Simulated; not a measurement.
A trial form of Sn₂Ge₃

Computed with DFT PBE, scalar-relativistic, plane waves, PAW. Cutoff 420 eV, Gaussian smearing, Γ-centred meshes. Cell and atoms relax first on a coarse mesh, the cell is then made exact in the group found at 0.06 to 0.08 Å, and last on a converged mesh; the steps can't lower the symmetry of their start. No spin polarisation.

A trial structure of Sn₂Ge₃ was built thus: species swapped into a database cell of In2Te3 (R-3m, No. 166), with Sn on the In sites and Ge on the Te sites. Its size is a rough estimate.

Space group R-3m:H (No. 166). a = 3.927 Å, b = 3.927 Å, c = 26.524 Å, α = 90.00°, β = 90.00°, γ = 120.00°
| atom | site | symmetry | x | y | z |
| --- | --- | --- | --- | --- | --- |
| Sn | 6c | 3m | 0.6667 | 0.3333 | 0.9326 |
| Ge | 6c | 3m | 0.3333 | 0.6667 | 0.8812 |
| Ge | 3a | -3m | 0.0000 | 0.0000 | 0.0000 |

The zero of energy is the elements' standard structures at the same level; no fitted shifts are applied. The references include grey tin.

**Question.** Which structure results?

**Answer.** The symmetry stays R-3m (No. 166). The end has the tetradymite type. The volume per atom stays near 23.7 Å³. The shortest distance goes from 2.65 Å (Sn–Ge) to 2.61 Å (Ge–Ge). Conventional cell: a = 4.053 Å, c = 25.020 Å. Sn is surrounded by 3 Ge at 2.86 Å and 3 Ge at 3.05 Å; Ge on a site of symmetry 3m has 3 Ge at 2.61 Å and 3 Sn at 3.05 Å; Ge on a site of symmetry -3m is surrounded by 6 Sn at 2.86 Å.

```cif
data_structure
_symmetry_space_group_name_H-M 'P 1'
_symmetry_Int_Tables_number 1
_cell_length_a 8.6619
_cell_length_b 8.6619
_cell_length_c 8.6619
_cell_angle_alpha 27.061
_cell_angle_beta 27.061
_cell_angle_gamma 27.061
_cell_volume 118.65
loop_
_atom_site_label
_atom_site_type_symbol
_atom_site_fract_x
_atom_site_fract_y
_atom_site_fract_z
_atom_site_occupancy
Sn1 Sn 0.60091 0.60091 0.60091 1
Sn2 Sn 0.39909 0.39909 0.39909 1
Ge1 Ge 0.18970 0.18970 0.18970 1
Ge2 Ge 0.81030 0.81030 0.81030 1
Ge3 Ge 0.00000 0.00000 0.00000 1
```

**Question.** Give its energy and gap.

**Answer.** The formation energy is +0.16 eV/atom. The gap on the 12×12×12 mesh of the 5-atom cell is 0 eV (a metal).

It can't be a ground state, since the elements alone are lower.

The last run used Gaussian smearing of 0.10 eV. A later test with randomly moved atoms came back to the same energy, though modes that don't fit the test's cell weren't probed.

Cost: of two of the runs behind this (PBE cell relaxation; inputs of 5 atoms), the shorter took 26 s of wall time and the longer 3.1 min, on one thread of Intel Xeon 6975P-C (Granite Rapids). Launch command: `dft run input.yaml --threads 1 --pin off --max-ram 2560MiB --backend cpu --events-out ev --progress --plain --runs-dir out`. The hosts were shared with other jobs. The program was a development build.
